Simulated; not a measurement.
Ribbons are cut from the relaxed HfS2 monolayer (P-3m1, bond 2.53 Å, gap on the mesh 1.10 eV); N counts dimer lines (armchair) or zigzag chains, and the edge energy is per length, the mean of both edges over the sheet.

These are results of an electronic-structure code, DFT PBEsol, scalar-relativistic, plane waves, PAW, not measurements.

Settings: cutoff 420 eV, Γ-centred mesh 1×1×15 on the computed 15-atom cell, Gaussian smearing of 0.05 eV; no spin polarisation.

Start (zigzag, N = 5):

```xyz
15
Lattice="23.5000 0.0000 0.0000 0.0000 12.2000 0.0000 0.0000 0.0000 3.5972" Properties=species:S:1:pos:R:3 pbc="T T T"
Hf    5.5195    6.1000    1.7986
Hf    8.6347    6.1000    3.5972
Hf   11.7500    6.1000    1.7986
Hf   14.8653    6.1000    0.0000
Hf   17.9805    6.1000    1.7986
S     4.4810    7.5460    3.5972
S     7.5963    7.5460    1.7986
S    10.7116    7.5460    3.5972
S    13.8268    7.5460    1.7986
S    16.9421    7.5460    0.0000
S     6.5579    4.6540    3.5972
S     9.6732    4.6540    1.7986
S    12.7884    4.6540    0.0000
S    15.9037    4.6540    1.7986
S    19.0190    4.6540    0.0000
```

Relax it.

The free energy falls by 60 meV/atom.

* edge energy (eV/Å): 0.257
* period (Å): 3.560
* gap on the mesh (eV): 1.24

Relaxed structure:
```
CELL_PARAMETERS angstrom
23.50000 0.00000 0.00000
0.00000 12.20000 0.00000
0.00000 0.00000 3.56038
ATOMIC_POSITIONS crystal
Hf 0.23791 0.52609 0.50000
Hf 0.36708 0.49890 0.00000
Hf 0.50000 0.50000 0.50000
Hf 0.63292 0.50110 0.00000
Hf 0.76209 0.47391 0.50000
S 0.18034 0.59968 0.00000
S 0.32638 0.62902 0.50000
S 0.45579 0.61916 0.00000
S 0.58889 0.61848 0.50000
S 0.72312 0.60792 0.00000
S 0.27688 0.39208 0.00000
S 0.41111 0.38152 0.50000
S 0.54421 0.38084 0.00000
S 0.67362 0.37098 0.50000
S 0.81966 0.40032 0.00000
```

Spin-orbit coupling is left out, which matters for the bands of heavy elements. The gap is read on a mesh, which can miss the band edges, so it can be too wide.

Edges run without spin may have a lower magnetic state.

It took 9.4 min on 4 threads of Intel(R) Xeon(R) Processor @ 2.50GHz (Skylake/Cascade Lake), on a shared host, peak memory 3 GiB.